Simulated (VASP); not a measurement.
Write the native input for VASP 6.6.1 that does the following.

```
Task                   : relaxation of the atoms
Functional             : PBEsol
Potentials or basis    : VASP PAW PBE potentials, release 64 (N)
Cutoff                 : 500 eV
k mesh                 : 1 × 1 × 1
Occupations            : gaussian, width 0.02 eV
Spin                   : no spin polarisation
Further INCAR settings : ALGO = Fast; EDIFF = 1e-07; ISYM = 0; IBRION = 2; EDIFFG = -0.005; NSW = 90
```

The structure of N2 lies in POSCAR:

```
N
1.0
   10.0000000000      0.0000000000      0.0000000000
    0.0000000000     10.5000000000      0.0000000000
    0.0000000000      0.0000000000     11.0000000000
N
2
Direct
    0.5000000000      0.5000000000      0.4500000000
    0.5000000000      0.5000000000      0.5500000000
```

These files were run (other wordings do the same):

INCAR

```
SYSTEM = N
  PREC = Accurate
  ENCUT = 500
  EDIFF = 1E-7
  ISMEAR = 0
  SIGMA = 0.02
  LREAL = .FALSE.
  LASPH = .TRUE.
  NELM = 100
  ALGO = Fast
  ISIF = 2
  LWAVE = .FALSE.
  LCHARG = .FALSE.
  GGA = PS
  IBRION = 2
  NSW = 90
  EDIFFG = -0.005
  ISYM = 0
```

KPOINTS

```
regular mesh
0
G
  1 1 1
  0 0 0
```

Potentials or basis: VASP PAW PBE potentials, release 64 (N).

The run is started by

```bash
$ cat potpaw_PBE.64/N/POTCAR > POTCAR
$ mpirun -np 1 vasp_std > vasp.out
```

It gave:

```json
{
 "Energy gained by relaxing": "5.6 meV/atom",
 "Ionic steps": "10",
 "Gap between the frontier levels": "8.04 eV"
}
```

Caveat: the standard files for N, O and F lose accuracy on very short bonds.

Wall time 3.6 min on 1 thread of Intel(R) Xeon(R) 6975P-C (Granite Rapids) (shared host), peak memory 0.98 GiB.
